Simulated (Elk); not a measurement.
A metal with nuclear charge 31.06 (Ga–Ge)

Fractional nuclear charges stand for the mean of neighbouring elements (the virtual-crystal approximation); no such atom exists.

Elk 11.2.3 (with local patches), all-electron APW+lo, LDA, scalar-relativistic bands, R·Kmax = 7.5, lmax = 8, energies extrapolated to zero smearing, Fermi–Dirac smearing of 0.082 eV, spheres of 2.50 bohr, meshes bcc 17×17×17, fcc 16×16×16, hcp 15×15×8; all structures at 16.72 Å³/atom, hcp at c/a = 1.62. For eight real non-magnetic metals such differences agreed with a second LAPW code within 2 meV/atom on the same meshes, but the meshes themselves leave up to 10 meV/atom. N(EF) comes from the interpolated density of states. The volume was set, not relaxed.

| structure | E − E(bcc, no spin) (meV/atom) | N(EF), interpolated DOS (states/eV/atom) |
| --- | --- | --- |
| bcc | 0.0 | 0.39 |
| fcc | -22.8 | ? |
| hcp | -9.4 | 0.39 |

Give the missing entry: row "fcc", column "N(EF), interpolated DOS (states/eV/atom)".

0.34.

Cost: 3 timed runs behind this took 19 to 47 s of wall time each, on one thread of Arm Neoverse N1. Launch command: `OMP_NUM_THREADS=1 elk`. The hosts were shared, so the times are rough.
